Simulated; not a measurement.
## 4 guesses for Zn3SnO and where they end

The calculation used DFT PBE, scalar-relativistic, plane waves, PAW. All cells share a 420 eV cutoff and Γ-centred k meshes spaced at most about 0.3 Å⁻¹ (about 0.25 or finer for metals, 2π included). No spin polarisation in the final relaxations.

Each guess was relaxed in cell and atoms at zero pressure, within the symmetry of its start. All energies are static (0 K, no zero-point motion). Coordination counts Sn or Zn atoms around O (for each partner element, those within 1.25 times its shortest distance or 1.15 times the sum of covalent radii, where it is the nearest in units of that sum or under 1.3; the shortest distance is added where it is long for a bond).

| guess | made from | start group | V start (Å³/atom) | end group | V end (Å³/atom) | coordination at the end | gap on mesh (eV) | E over the lowest end (meV/atom) |
| --- | --- | --- | --- | --- | --- | --- | --- | --- |
| 1 | random cell | Cmmm | 9.6 | ? | ? | ? | ? | ? |
| 2 | random cell | P6/mmm | 15.8 | P6/mmm | 21.8 | O 2 | 0 | 129 |
| 3 | Mn3GaN type | Pm-3m | 14.2 | Pm-3m (antiperovskite) | 16.4 | O 6 | 0 | 0 |
| 4 | Mn3GaC type | Pm-3m | 13.7 | Pm-3m (antiperovskite) | 26.3 | O 12 from 3.6 Å | 0 | 888 |

Guess 1 as it starts:

```cif
data_structure
_symmetry_space_group_name_H-M 'P 1'
_symmetry_Int_Tables_number 1
_cell_length_a 3.1139
_cell_length_b 3.1139
_cell_length_c 5.7121
_cell_angle_alpha 90.000
_cell_angle_beta 90.000
_cell_angle_gamma 119.711
_cell_volume 48.11
loop_
_atom_site_label
_atom_site_type_symbol
_atom_site_fract_x
_atom_site_fract_y
_atom_site_fract_z
_atom_site_occupancy
Zn1 Zn 0.00000 0.00000 0.76789 1
Zn2 Zn 0.00000 0.00000 0.23211 1
Zn3 Zn 0.00000 0.00000 0.50000 1
Sn1 Sn 0.50000 0.50000 0.50000 1
O1 O 0.00000 0.00000 0.00000 1
```

Task: Predict the end of this guess and its energy over the lowest end.

Result: It ends in space group Cmmm (No. 65), with a = 5.501 Å, b = 5.788 Å, c = 8.191 Å, 26.1 Å³/atom and no gap. It lies 73 meV/atom over the lowest end, above guess 3 and below guess 2. Counting Sn or Zn atoms around O, this end has O 2 and the lowest (guess 3) has O 6.

```
CELL_PARAMETERS angstrom
2.75052 -2.89406 0.00000
2.75052 2.89406 0.00000
0.00000 0.00000 8.19120
ATOMIC_POSITIONS crystal
Zn 0.00000 0.00000 0.78529
Zn 0.00000 0.00000 0.21471
Zn 0.00000 0.00000 0.50000
Sn 0.50000 0.50000 0.50000
O 0.00000 0.00000 0.00000
```

Energies over the elements count from the elements' standard structures at the same level (O₂ as a molecule), with no fitted energy shifts. The references include grey tin.

Task: Is the lowest end bound against the elements?

Result: Yes: its formation energy is −0.12 eV/atom. Whether it is stable depends on the other phases of the system, which aren't compared here.

A magnetic state wasn't ruled out in cells without spin, among them Pm-3m at 26.3 Å³/atom. Cells relaxed within their symmetry can be saddle points. A lower structure may well exist outside this small set. Some candidate types were left out of the draw beforehand, so a known form may be missing.

The energies chiefly reflect how well each cell lets oxygen bond to the metal. In guess 3, oxygen fills the Zn₆ octahedron. In guess 4, its nearest neighbours are 3.6 Å away, far too distant for a Zn–O bond, which suggests that O and Sn have swapped sites and that symmetry holds oxygen in the large cage. The linear Zn–O–Zn unit of guess 1 costs only 73 meV/atom, probably because two short, strong bonds make up for much of the lost coordination. Coordination alone doesn't separate guesses 1 and 2, though, as both end with O 2.

The formal count Zn²⁺₃Sn⁴⁻O²⁻ balances, yet no gap opens. Zinc is far less electropositive than the alkaline earths that form such oxide antiperovskites, so electron transfer to tin is probably incomplete, leaving broad, overlapping Zn–Sn bands. The binding of −0.12 eV/atom is modest, and since ZnO is a very strongly bound oxide, decomposition into ZnO, zinc and tin is probably favourable.

Timing: 4 of the runs behind this (PBE cell relaxation; inputs of 5 atoms) took 60 s to 4.4 min of wall time each, on one thread of AMD EPYC (Zen 3). Launch command: `dft run input.yaml --threads 1 --pin off --max-ram 2560MiB --backend cpu --events-out ev --progress --plain --runs-dir out`. The hosts were shared, so the times are rough. The program was a development build.
